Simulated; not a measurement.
Energy, volume and coordination in RbIn3Cl4

The calculation used DFT PBE, scalar-relativistic, plane waves, PAW. All cells share a 420 eV cutoff and Γ-centred k meshes spaced about 0.3 Å⁻¹ or finer (0.25 for metals, 2π included). No spin polarisation.

Temperature and zero-point effects are left out. Rows are sorted by volume; energies count from the lowest form computed. Coordination counts Cl atoms around In and Rb (those within 1.25 times the shortest such distance or 1.15 times the sum of covalent radii; a plus sign parts nearer from farther groups; the shortest distance is added where it is long for a bond; a slash parts the counts of unlike sites). The table shows 5 of 6 forms computed.

```tsv
row	form	source	atoms	coordination	V (Å³/atom)	gap on mesh (eV)	ΔE (meV/atom)
1	Pmm2	invented	8	Rb 6, In 6 from 3.2 Å/6 from 3.3 Å	34.6	1.79	26
2	P-6m2	invented	8	Rb 6, In 6 from 3.2 Å	34.6	2.14	28
3	Pm-3m	invented	8	Rb 6, In 6 from 3.3 Å	34.6	1.66	0
4	I4/mmm	invented	8	Rb 6, In 6 from 3.2 Å/6 from 3.3 Å	34.6	1.96	0
5	Cmmm	invented	8	Rb 8, In 2+2/4 from 3.1 Å	39.3	1.11	?
```

The cell of row 5:

```cif
data_structure
_symmetry_space_group_name_H-M 'Cmmm'
_symmetry_Int_Tables_number 65
_cell_length_a 8.5206
_cell_length_b 17.0038
_cell_length_c 4.3432
_cell_angle_alpha 90.000
_cell_angle_beta 90.000
_cell_angle_gamma 90.000
_cell_volume 629.25
loop_
_atom_site_label
_atom_site_type_symbol
_atom_site_symmetry_multiplicity
_atom_site_Wyckoff_symbol
_atom_site_fract_x
_atom_site_fract_y
_atom_site_fract_z
_atom_site_occupancy
Rb1 Rb 2 d 0.00000 0.00000 0.50000 1
In1 In 4 i 0.50000 0.26295 0.00000 1
In2 In 2 b 0.50000 0.00000 0.00000 1
Cl1 Cl 8 p 0.72420 0.38485 0.00000 1
```

Q: How far above the lowest form does the open row lie?

A: 81 meV/atom, which puts it above row 2, the highest in the table. Counting Cl atoms around In and Rb, row 5 has Rb 8, In 2+2/4 from 3.1 Å and the lowest form (row 4) has Rb 6, In 6 from 3.2 Å/6 from 3.3 Å.

An observed structure of this formula, if there is one, may be missing.

Weakly bound directions are ill-defined at this level, which has no dispersion term (Cmmm), and this can change margins and order among such cells. Kohn–Sham gaps at this level usually fall short of measured ones. Cells relaxed within their symmetry can be saddle points. Some candidate types were left out of the draw beforehand, so a known form may be missing.

Wall-clock times, where recorded: PBE cell relaxation (12 runs, 8 atoms), 9.8 s to 3.6 min each on one thread; PBE phonon run, 49 min on 3 threads. They ran on Arm Neoverse V1. Launch command of the longest: `dft run input.yaml --threads 3 --pin off --max-ram 7680MiB --backend cpu --events-out ev --progress --plain --runs-dir out`. Each time covers all that its run computed. The hosts were shared with other jobs. The program was a development build.
